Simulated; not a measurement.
# The perfect (9,0) SiC nanotube, part 2 of 3

What gap, if any, does the (9,0) SiC nanotube have, and how does it change under strain?

DFT PBE, plane waves, PAW; relaxation of a wire's period (the session's first sound run).

So far. Step 2 (Relaxation of atoms and period): The cell's length comes to 5.349 Å with spin left out.

## (3) Bands of the perfect wire

This step: DFT PBE, plane waves, PAW; bands of a perfect wire.

At the relaxed period the bands are computed along the axis; those that cross an energy going forward count the channels that a perfect wire would open there.

input.yaml

```yaml
crystal:
  lattice:
    - [15.682, 0.0, 0.0]
    - [0.0, 15.547, 0.0]
    - [0.0, 0.0, 5.3490551606]
  atoms:
    - { symbol: Si, position: [0.782180524, 0.5, 0.999752742] }
    - { symbol: C, position: [0.229305866, 0.599369683, 0.333581742] }
    - { symbol: C, position: [0.229305866, 0.400630317, 0.333581742] }
    - { symbol: C, position: [0.355984608, 0.751586558, 0.333579851] }
    - { symbol: C, position: [0.355984608, 0.248413442, 0.333579851] }
    - { symbol: C, position: [0.550015587, 0.786094332, 0.333577415] }
    - { symbol: C, position: [0.550015587, 0.213905668, 0.333577415] }
    - { symbol: C, position: [0.72064852, 0.686735722, 0.333579804] }
    - { symbol: C, position: [0.72064852, 0.313264278, 0.333579804] }
    - { symbol: C, position: [0.788077293, 0.5, 0.333581866] }
    - { symbol: Si, position: [0.217819476, 0.5, 0.499752742] }
    - { symbol: Si, position: [0.283857344, 0.682919329, 0.499751059] }
    - { symbol: Si, position: [0.283857344, 0.317080671, 0.499751059] }
    - { symbol: Si, position: [0.451007866, 0.780237798, 0.4997546] }
    - { symbol: Si, position: [0.451007866, 0.219762202, 0.4997546] }
    - { symbol: Si, position: [0.641070887, 0.746442327, 0.499752055] }
    - { symbol: Si, position: [0.641070887, 0.253557673, 0.499752055] }
    - { symbol: Si, position: [0.76515274, 0.597333388, 0.499756169] }
    - { symbol: Si, position: [0.76515274, 0.402666612, 0.499756169] }
    - { symbol: C, position: [0.211922707, 0.5, 0.833581866] }
    - { symbol: C, position: [0.27935148, 0.686735722, 0.833579804] }
    - { symbol: C, position: [0.27935148, 0.313264278, 0.833579804] }
    - { symbol: C, position: [0.449984413, 0.786094332, 0.833577415] }
    - { symbol: C, position: [0.449984413, 0.213905668, 0.833577415] }
    - { symbol: C, position: [0.644015392, 0.751586558, 0.833579851] }
    - { symbol: C, position: [0.644015392, 0.248413442, 0.833579851] }
    - { symbol: C, position: [0.770694134, 0.599369683, 0.833581742] }
    - { symbol: C, position: [0.770694134, 0.400630317, 0.833581742] }
    - { symbol: Si, position: [0.23484726, 0.597333388, 0.999756169] }
    - { symbol: Si, position: [0.23484726, 0.402666612, 0.999756169] }
    - { symbol: Si, position: [0.358929113, 0.746442327, 0.999752055] }
    - { symbol: Si, position: [0.358929113, 0.253557673, 0.999752055] }
    - { symbol: Si, position: [0.548992134, 0.780237798, 0.9997546] }
    - { symbol: Si, position: [0.548992134, 0.219762202, 0.9997546] }
    - { symbol: Si, position: [0.716142656, 0.682919329, 0.999751059] }
    - { symbol: Si, position: [0.716142656, 0.317080671, 0.999751059] }
kpoints:
  mp_grid: { grid: [1, 1, 15] }
  band_path: { path: ["Γ", Z], npoints: 90 }
scf:
  occupations: { method: fermi_dirac, width: 0.05 }
hamiltonian:
  xc: pbe
output:
  dos: { e_range: [-5, 4] }
  write_potential: true
  write_density: true
  volumetric_format: npy
```

Launch:

```bash
$ dft run input.yaml --threads 4 --pin off --max-ram 16384MiB --backend cpu --events-out ev --progress --plain --runs-dir out
```

Numbers of over 12 decimals in the logs are rounded to 6 here.

Log:

```text
[...]
Crystal: 36 atoms, lattice volume = 1304.143 Å³
Basis set: ecut = 420 eV, 25459 PW (Γ)
Bands: 108, of which v1, the nominal top of the filled ones, is band 72 counted from 1 (71 counted from 0)
Symmetry: 4 space group operations
[...]
k-points: 8 of 15 (time reversal used)
[...]
SCF iter   1: F=—  HF=-15947.967784 eV  |F-HF|=—  |Δ(HF+E_count)|=         —  Δρ=1.94e-3  dr2=3.15e-2  ethr=1.77e-3  ⟨swp⟩=12.0  Hψ=5711  notcnv=0  defer=62
[...]
SCF iter   8: F=-15948.010399 eV  HF=-15948.010399 eV  |F-HF|=3.58e-9  |Δ(HF+E_count)|=   1.30e-8  Δρ=7.71e-7  dr2=1.58e-8  ethr=6.94e-11  ⟨swp⟩=19.6  Hψ=5119  notcnv=0
SCF 1 converged in 8 iterations: F = -15948.010399 eV  dr2 = 1.58e-8
[...]
NSCF: frozen V_eff on 91 k-points
WARN: The output density's exchange-correlation potential varies sharply where the density is thin. Do not read a vacuum level from v_tot or v_xc, or from such a field of the output density. On a cell that repeats whose density bears no net charge and no dipole along the vacuum's axis use v_es (v_loc + v_h of the components); under efield.dipole_correction with no amplitude use v_es + v_field, which holds any externa [...]
SCF converged after 8 iterations
Free energy (F): -15948.010399 eV
[...]
Internal energy: -15948.010398 eV  (E = F + TS)
E sigma→0 (E₀):  -15948.010398 eV
Entropy (-TS):   -0.000000 eV (-0.000 meV/atom)
Fermi energy:    -0.060930 eV
[...]
--- Band table (eV; the first three rows and the last of 8) ---
  k-point 0: bands = [... 68 lower, -1.1841, -1.1819, -0.8540, -0.8504, 0.6809, 1.0611, 1.0656, 1.5710, ... 32 higher]
  k-point 1: bands = [... 68 lower, -1.1891, -1.1876, -0.8982, -0.8948, 0.7603, 1.1464, 1.1510, 1.6466, ... 32 higher]
  k-point 2: bands = [... 68 lower, -1.2021, -1.2005, -1.0228, -1.0199, 0.9657, 1.3703, 1.3754, 1.8485, ... 32 higher]
  k-point 7: bands = [... 68 lower, -1.6155, -1.6084, -1.5096, -1.5037, 1.9709, 1.9925, 2.0643, 2.0877, ... 32 higher]
```

The job ended after 7.9 min (4 threads of Arm Neoverse V1, shared host; peak memory 7.6 GiB).

Reading the cycles: dr2 is the Hartree energy of the density residual (eV), the measure of convergence; HF is the Harris–Foulkes estimate of the energy, which meets the free energy F at convergence.

Numbers from this step:

```yaml
band_gap: 1.531 eV
```

Electronic bands along the path, in eV, zero at the Fermi level; v1 is the highest filled band, c1 the lowest empty one:

```csv
point,v4,v3,v2,v1,c1,c2,c3,c4
Γ,-1.12,-1.12,-0.79,-0.79,0.74,1.12,1.13,1.63
halfway,-1.31,-1.31,-1.20,-1.19,1.52,1.98,1.99,2.07
Z,-1.50,-1.50,-1.49,-1.49,2.07,2.07,2.09,2.09
```

The gap is 1.53 eV, with spin left out.

The path shows a direct gap of 1.53 eV (valence top at Γ, conduction bottom at Γ).

## (4) At a strained period, period over the relaxed period 0.96, k-mesh 1×1×12

This step: DFT PBE, plane waves, PAW; relaxation at a fixed period.

The period is set to 0.96 times the relaxed one and the atoms relax within it: strain changes bond lengths and angles, which shifts the bands against each other. Against the first PBE run of this kind, the mesh along the wire has 12 points against 15.

The cell differs from the one that the last finished run ended in (c 5.349 → 5.135 Å).

Edit input.yaml of step 3 so:

```diff
@@ -4,3 +4,3 @@
     - [0.0, 15.547, 0.0]
-    - [0.0, 0.0, 5.3490551606]
+    - [0.0, 0.0, 5.1350929542]
   atoms:
@@ -43,3 +43,3 @@
 kpoints:
-  mp_grid: { grid: [1, 1, 15] }
+  mp_grid: { grid: [1, 1, 12] }
   band_path: { path: ["Γ", Z], npoints: 90 }
@@ -49,6 +49,6 @@
   xc: pbe
+relax:
+  max_steps: 40
+  f_tol: 0.02
 output:
-  dos: { e_range: [-5, 4] }
-  write_potential: true
-  write_density: true
-  volumetric_format: npy
+  stress: true
```

Log:

```text
Warning: output.stress: scf.convergence.dr2_threshold = 1e-7 eV (the SCF's general default) is looser than the 3.6e-9 eV advised for a printed stress (1e-10 eV for each atom of the cell: 36). What an SCF threshold leaves in a stress goes as its square root, and in the free energy as the threshold itself, and one threshold admits the most on a small cell: [figures from the program's tests cut] Every solve of this run  [...]
[...]
Crystal: 36 atoms, lattice volume = 1251.977 Å³
Basis set: ecut = 420 eV, 24511 PW (Γ), exchange–correlation on 216×216×72 points (8 copies of the dense FFT grid, shifted against one another)
Bands: 108, of which v1, the nominal top of the filled ones, is band 72 counted from 1 (71 counted from 0)
Symmetry: 4 space group operations
[...]
k-points: 7 of 12 (time reversal used)
[...]
SCF iter   1: F=—  HF=-15946.387057 eV  |F-HF|=—  |Δ(HF+E_count)|=         —  Δρ=2.09e-3  dr2=4.32e-2  ethr=1.77e-3  ⟨swp⟩=12.7  Hψ=5025  notcnv=0  defer=64
[...]
SCF iter   6: F=-15946.431633 eV  HF=-15946.431633 eV  |F-HF|=1.18e-7  |Δ(HF+E_count)|=   8.67e-7  Δρ=3.93e-6  dr2=2.66e-7  ethr=2.53e-9  ⟨swp⟩=2.0  Hψ=2280  notcnv=0
SCF 1 converged in 6 iterations: F = -15946.431633 eV  dr2 = 2.66e-7
[...]
relax step   1: F+E_penalty+E_count = -15946.43163283 eV  Δ(F+E_penalty+E_count) = +0.000e0 eV  max|allowed force component| = 9.542e-1 eV/Å  Δτ_max = 0.0000 Å  (6 SCF iters, dr2 threshold 1.00e-5 eV, accepted)
[...]
SCF iter   5: F=-15946.717753 eV  HF=-15946.717789 eV  |F-HF|=3.60e-5  |Δ(HF+E_count)|=   4.37e-5  Δρ=4.78e-5  dr2=4.89e-5  ethr=3.95e-8  ⟨swp⟩=3.0  Hψ=2758  notcnv=0
SCF 2 converged in 5 iterations: F = -15946.717753 eV  dr2 = 4.89e-5
[...]
relax step   2: F+E_penalty+E_count = -15946.71775274 eV  Δ(F+E_penalty+E_count) = -2.861e-1 eV  max|allowed force component| = 5.779e-1 eV/Å  Δτ_max = 0.0390 Å  (5 SCF iters, dr2 threshold 5.69e-5 eV, accepted)
SCF iter   1: F=—  HF=-15946.904668 eV  |F-HF|=—  |Δ(HF+E_count)|=         —  Δρ=3.66e-3  dr2=2.29e-1  ethr=1.69e-3  ⟨swp⟩=4.7  Hψ=1810  notcnv=0  defer=202
[...]
SCF iter   6: F=-15946.836412 eV  HF=-15946.836412 eV  |F-HF|=1.90e-7  |Δ(HF+E_count)|=   1.54e-5  Δρ=1.40e-5  dr2=3.18e-6  ethr=1.45e-8  ⟨swp⟩=4.9  Hψ=2455  notcnv=0
SCF 3 converged in 6 iterations: F = -15946.836412 eV  dr2 = 3.18e-6
[...]
relax step   3: F+E_penalty+E_count = -15946.83641183 eV  Δ(F+E_penalty+E_count) = -1.187e-1 eV  max|allowed force component| = 1.579e-1 eV/Å  Δτ_max = 0.0377 Å  (6 SCF iters, dr2 threshold 2.09e-5 eV, accepted)
[...]
relax step   4: F+E_penalty+E_count = -15946.84561740 eV  Δ(F+E_penalty+E_count) = -9.206e-3 eV  max|allowed force component| = 2.859e-2 eV/Å  Δτ_max = 0.0151 Å  (6 SCF iters, dr2 threshold 1.86e-6 eV, accepted)
SCF iter   1: F=—  HF=-15946.847186 eV  |F-HF|=—  |Δ(HF+E_count)|=         —  Δρ=5.82e-4  dr2=6.08e-3  ethr=8.16e-5  ⟨swp⟩=2.4  Hψ=1340  notcnv=0  defer=197
[...]
SCF iter   6: F=-15946.846678 eV  HF=-15946.846678 eV  |F-HF|=1.05e-8  |Δ(HF+E_count)|=   1.39e-7  Δρ=2.22e-6  dr2=8.89e-8  ethr=6.94e-11  ⟨swp⟩=3.6  Hψ=2802  notcnv=0
SCF 5 converged in 6 iterations: F = -15946.846678 eV  dr2 = 8.89e-8
[...]
relax step   5: F+E_penalty+E_count = -15946.84667778 eV  Δ(F+E_penalty+E_count) = -1.060e-3 eV  max|allowed force component| = 1.076e-3 eV/Å  Δτ_max = 0.0066 Å  (6 SCF iters, accepted)
[...]
the band table was solved once a step of the walk had ended and its energy, with any forces and stress, was formed, with the checks that follow a solve (5282 applications of the Hamiltonian). They found nothing against the state; the energy, forces and stress were not computed again (output.eigenvalues in the input reference)
[...]
SCF converged after 6 iterations
Free energy (F): -15946.846678 eV
[...]
Internal energy: -15946.846678 eV  (E = F + TS)
E sigma→0 (E₀):  -15946.846678 eV
Entropy (-TS):   -0.000000 eV (-0.000 meV/atom)
Fermi energy:    0.107433 eV
[...]
--- Forces (eV/Å), atoms counted from 1 ---
  atom   1  Si    -0.00004992    -0.00000000    -0.00024838
  atom   2  C      0.00083123    -0.00038875     0.00025974
  atom   3  C      0.00083123     0.00038875     0.00025974
  atom   4  C      0.00018275    -0.00051946    -0.00018050
  atom   5  C      0.00018275     0.00051946    -0.00018050
  atom   6  C     -0.00005160    -0.00040582    -0.00018781
  atom   7  C     -0.00005160     0.00040582    -0.00018781
  atom   8  C     -0.00046225    -0.00054061    -0.00002300
  atom   9  C     -0.00046225     0.00054061    -0.00002300
  atom  10  C     -0.00107585    -0.00000000     0.00036052
  atom  11  Si     0.00004992    -0.00000000    -0.00024838
  atom  12  Si     0.00031010    -0.00000297     0.00012004
  atom  13  Si     0.00031010     0.00000297     0.00012004
  atom  14  Si     0.00004723    -0.00027263    -0.00006437
  atom  15  Si     0.00004723     0.00027263    -0.00006437
  atom  16  Si    -0.00012619    -0.00015735     0.00005514
  atom  17  Si    -0.00012619     0.00015735     0.00005514
  atom  18  Si    -0.00026140     0.00027589    -0.00008723
  atom  19  Si    -0.00026140    -0.00027589    -0.00008723
  atom  20  C      0.00107585    -0.00000000     0.00036052
  atom  21  C      0.00046225    -0.00054061    -0.00002300
  atom  22  C      0.00046225     0.00054061    -0.00002300
  atom  23  C      0.00005160    -0.00040582    -0.00018781
  atom  24  C      0.00005160     0.00040582    -0.00018781
  atom  25  C     -0.00018275    -0.00051946    -0.00018050
  atom  26  C     -0.00018275     0.00051946    -0.00018050
  atom  27  C     -0.00083123    -0.00038875     0.00025974
  atom  28  C     -0.00083123     0.00038875     0.00025974
  atom  29  Si     0.00026140     0.00027589    -0.00008723
  atom  30  Si     0.00026140    -0.00027589    -0.00008723
  atom  31  Si     0.00012619    -0.00015735     0.00005514
  atom  32  Si     0.00012619     0.00015735     0.00005514
  atom  33  Si    -0.00004723    -0.00027263    -0.00006437
  atom  34  Si    -0.00004723     0.00027263    -0.00006437
  atom  35  Si    -0.00031010    -0.00000297     0.00012004
  atom  36  Si    -0.00031010     0.00000297     0.00012004
  max |Σ_I F_I| component: 2.08e-4 eV/Å
--- Stress (GPa, compression-positive) ---
       -0.012286       0.000000      -0.000000
        0.000000      -0.007541      -0.000000
       -0.000000      -0.000000       7.189624
  P = ⅓ Tr σ = 2.3899 GPa (23.899 kbar)
--- Band table (eV; the first three rows and the last of 7) ---
  k-point 0: bands = [... 68 lower, -0.9489, -0.9459, -0.7217, -0.7167, 0.8896, 1.3292, 1.3404, 1.8925, ... 32 higher]
  k-point 1: bands = [... 68 lower, -1.0662, -1.0627, -0.7884, -0.7838, 0.9891, 1.4448, 1.4566, 1.9788, ... 32 higher]
  k-point 2: bands = [... 68 lower, -1.1833, -1.1815, -0.9741, -0.9705, 1.2284, 1.7244, 1.7375, 2.1141, ... 32 higher]
  k-point 6: bands = [... 68 lower, -1.5120, -1.5120, -1.5050, -1.5050, 2.1573, 2.1573, 2.1816, 2.1816, ... 32 higher]
--- Relaxed structure (5 steps of the walk, 5 accepted, 0 SCFs on fresh bases) ---
  F+E_penalty+E_count = -15946.84667778 eV   max|allowed force component| = 1.076e-3 eV/Å
  atoms:
    - { symbol: Si, position: [0.786130, 0.500000, 0.996372] }
    - { symbol: C, position: [0.224657, 0.600958, 0.336958] }
    - { symbol: C, position: [0.224657, 0.399042, 0.336958] }
    - { symbol: C, position: [0.353650, 0.755375, 0.336963] }
    - { symbol: C, position: [0.353650, 0.244625, 0.336963] }
    - { symbol: C, position: [0.550812, 0.790326, 0.336964] }
    - { symbol: C, position: [0.550812, 0.209674, 0.336964] }
    - { symbol: C, position: [0.724327, 0.689628, 0.336959] }
    - { symbol: C, position: [0.724327, 0.310372, 0.336959] }
    - { symbol: C, position: [0.793099, 0.500000, 0.336957] }
    - { symbol: Si, position: [0.213870, 0.500000, 0.496372] }
    - { symbol: Si, position: [0.280961, 0.685131, 0.496369] }
    - { symbol: Si, position: [0.280961, 0.314869, 0.496369] }
    - { symbol: Si, position: [0.450380, 0.783478, 0.496376] }
    - { symbol: Si, position: [0.450380, 0.216522, 0.496376] }
    - { symbol: Si, position: [0.642907, 0.749336, 0.496374] }
    - { symbol: Si, position: [0.642907, 0.250664, 0.496374] }
    - { symbol: Si, position: [0.768818, 0.598546, 0.496373] }
    - { symbol: Si, position: [0.768818, 0.401454, 0.496373] }
    - { symbol: C, position: [0.206901, 0.500000, 0.836957] }
    - { symbol: C, position: [0.275673, 0.689628, 0.836959] }
    - { symbol: C, position: [0.275673, 0.310372, 0.836959] }
    - { symbol: C, position: [0.449188, 0.790326, 0.836964] }
    - { symbol: C, position: [0.449188, 0.209674, 0.836964] }
    - { symbol: C, position: [0.646350, 0.755375, 0.836963] }
    - { symbol: C, position: [0.646350, 0.244625, 0.836963] }
    - { symbol: C, position: [0.775343, 0.600958, 0.836958] }
    - { symbol: C, position: [0.775343, 0.399042, 0.836958] }
    - { symbol: Si, position: [0.231182, 0.598546, 0.996373] }
    - { symbol: Si, position: [0.231182, 0.401454, 0.996373] }
    - { symbol: Si, position: [0.357093, 0.749336, 0.996374] }
    - { symbol: Si, position: [0.357093, 0.250664, 0.996374] }
    - { symbol: Si, position: [0.549620, 0.783478, 0.996376] }
    - { symbol: Si, position: [0.549620, 0.216522, 0.996376] }
    - { symbol: Si, position: [0.719039, 0.685131, 0.996369] }
    - { symbol: Si, position: [0.719039, 0.314869, 0.996369] }
```

Elapsed: 8.7 min, on 4 threads; peak memory 7.4 GiB; 35 min of CPU time.

The steps of the relaxation:

```csv
step,energy less that of the first step (eV),largest force component (eV/Å)
1,0.0000,0.9542
2,-0.2861,0.5779
3,-0.4048,0.1579
4,-0.4140,0.0286
5,-0.4150,0.0011
```

The run keeps the 4 symmetry operations that it works with, so distortions that break them were not tested.

The atoms that moved most (Å):

```csv
atom,dx,dy,dz,length
C10,0.079,0.000,0.017,0.081
C20,-0.079,0.000,0.017,0.081
C27,0.073,0.025,0.017,0.079
C28,0.073,-0.025,0.017,0.079
C2,-0.073,0.025,0.017,0.079
C3,-0.073,-0.025,0.017,0.079
C22,-0.058,-0.045,0.017,0.075
C21,-0.058,0.045,0.017,0.075
```

Final coordinates:

```cif
data_structure
_symmetry_space_group_name_H-M 'P 1'
_symmetry_Int_Tables_number 1
_cell_length_a 15.6820
_cell_length_b 15.5470
_cell_length_c 5.1351
_cell_angle_alpha 90.000
_cell_angle_beta 90.000
_cell_angle_gamma 90.000
_cell_volume 1251.98
loop_
_atom_site_label
_atom_site_type_symbol
_atom_site_fract_x
_atom_site_fract_y
_atom_site_fract_z
_atom_site_occupancy
Si1 Si 0.78613 0.50000 0.99637 1
C2 C 0.22466 0.60096 0.33696 1
C3 C 0.22466 0.39904 0.33696 1
C4 C 0.35365 0.75537 0.33696 1
C5 C 0.35365 0.24463 0.33696 1
C6 C 0.55081 0.79033 0.33696 1
C7 C 0.55081 0.20967 0.33696 1
C8 C 0.72433 0.68963 0.33696 1
C9 C 0.72433 0.31037 0.33696 1
C10 C 0.79310 0.50000 0.33696 1
Si11 Si 0.21387 0.50000 0.49637 1
Si12 Si 0.28096 0.68513 0.49637 1
Si13 Si 0.28096 0.31487 0.49637 1
Si14 Si 0.45038 0.78348 0.49638 1
Si15 Si 0.45038 0.21652 0.49638 1
Si16 Si 0.64291 0.74934 0.49637 1
Si17 Si 0.64291 0.25066 0.49637 1
Si18 Si 0.76882 0.59855 0.49637 1
Si19 Si 0.76882 0.40145 0.49637 1
C20 C 0.20690 0.50000 0.83696 1
C21 C 0.27567 0.68963 0.83696 1
C22 C 0.27567 0.31037 0.83696 1
C23 C 0.44919 0.79033 0.83696 1
C24 C 0.44919 0.20967 0.83696 1
C25 C 0.64635 0.75537 0.83696 1
C26 C 0.64635 0.24463 0.83696 1
C27 C 0.77534 0.60096 0.83696 1
C28 C 0.77534 0.39904 0.83696 1
Si29 Si 0.23118 0.59855 0.99637 1
Si30 Si 0.23118 0.40145 0.99637 1
Si31 Si 0.35709 0.74934 0.99637 1
Si32 Si 0.35709 0.25066 0.99637 1
Si33 Si 0.54962 0.78348 0.99638 1
Si34 Si 0.54962 0.21652 0.99638 1
Si35 Si 0.71904 0.68513 0.99637 1
Si36 Si 0.71904 0.31487 0.99637 1
```

Numbers from this step:

```yaml
band_gap: 1.606 eV
```

The electronic bands at the labelled points (eV, zero at the Fermi level; v1 is the highest filled band, c1 the lowest empty one):

```csv
point,v4,v3,v2,v1,c1,c2,c3,c4
Γ,-1.06,-1.05,-0.83,-0.82,0.78,1.22,1.23,1.79
halfway,-1.35,-1.35,-1.32,-1.32,1.42,1.96,1.97,2.09
Z,-1.62,-1.62,-1.61,-1.61,2.05,2.05,2.07,2.07
```

The gap is 1.61 eV, against 1.53 eV under PBE at the relaxed period.

(Part 2 of 3 ends here.)

[Logs are printed without paths, hosts, clocks, repeated set-up lines and the standing remarks that a program may print on its own settings, such as how far it seeks lower states.]

[Hosts, paths, dates, database ids (printed as entryN), source tags and the programs' standing remarks are cut or masked in the printed files.]
